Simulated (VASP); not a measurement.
Input of a VASP 6.6.1 run:

Contents of POSCAR:

```
AlGaN2
1.0
    1.5677238935      0.9051258119      5.1201613484
   -1.5677238935      0.9051258119      5.1201613484
    0.0000000000     -1.8102516238      5.1201613484
Al Ga N
1 1 2
Direct
    1.0002576467      0.0002576467      0.0002576467
    0.4997971947      0.4997971947      0.4997971947
    0.3723428200      0.3723428200      0.3723428200
    0.8776023386      0.8776023386      0.8776023386
```

The input INCAR.step1:

```
PREC     = Accurate       # precision mode
ENCUT    = 520            # plane-wave cutoff, eV
EDIFF    = 1E-5           # SCF threshold, eV
ISMEAR   = 0              # smearing method
SIGMA    = 0.01           # smearing width, eV
LREAL    = F              # projectors in reciprocal space
LASPH    = T              # aspherical terms in the spheres
NELM     = 100            # most SCF steps
ALGO     = Normal         # electronic algorithm
ISIF     = 2              # what is computed and relaxed
LWAVE    = T              # write WAVECAR
NBANDS   = 21             # bands
GGA      = PE             # functional
```

Contents of INCAR.step2:

```
PREC     = Accurate       # precision mode
ENCUT    = 520            # plane-wave cutoff, eV
EDIFF    = 1E-7           # SCF threshold, eV
ISMEAR   = 0              # smearing method
SIGMA    = 0.01           # smearing width, eV
LREAL    = F              # projectors in reciprocal space
LASPH    = T              # aspherical terms in the spheres
NELM     = 100            # most SCF steps
ALGO     = Normal         # electronic algorithm
ISIF     = 2              # what is computed and relaxed
LWAVE    = F              # write WAVECAR
LCHARG   = T              # write CHGCAR
GGA      = PE             # functional
LHFCALC  = T              # exact exchange
HFSCREEN = 0.2079         # screening, 1/A
PRECFOCK = Normal       
LELF     = T              # ELF
LVHAR    = T            
NBANDS   = 21             # bands
ISTART   = 1
```

The input KPOINTS:

```
Automatic mesh
0
Gamma
  4 4 4
```

Potentials or basis: VASP PAW PBE potentials, release 64 (Al, Ga_d, N).

Launch:

```bash
$ cat potpaw_PBE.64/Al/POTCAR potpaw_PBE.64/Ga_d/POTCAR potpaw_PBE.64/N/POTCAR > POTCAR
$ cp INCAR.step1 INCAR
$ mpirun -np 1 vasp_std > vasp.out
$ cp INCAR.step2 INCAR
$ mpirun -np 1 vasp_std > vasp.out
```

What does it give for the largest force?

0.061 eV/Å.

What does it give for the band gap on the k mesh?

4.04 eV, direct.

Predict the pressure.

-0.5 GPa.

Stress tensor (GPa, compression positive):
```
-0.32  0.00  0.00
 0.00 -0.32  0.00
 0.00  0.00 -0.72
```

Caveat: the k mesh is coarse (spacing up to 0.59 Å⁻¹), so the values aren't converged, least of all with exact exchange; the PAW data sets were made with another functional, which shifts forces and pressure a little. A k mesh can miss the band edges.

Run time: the HSE06 single point behind this (4 atoms in its input) took 26 min of wall time on one MPI rank of Intel Xeon 6975P-C (Granite Rapids). The host was shared, so the time is rough.
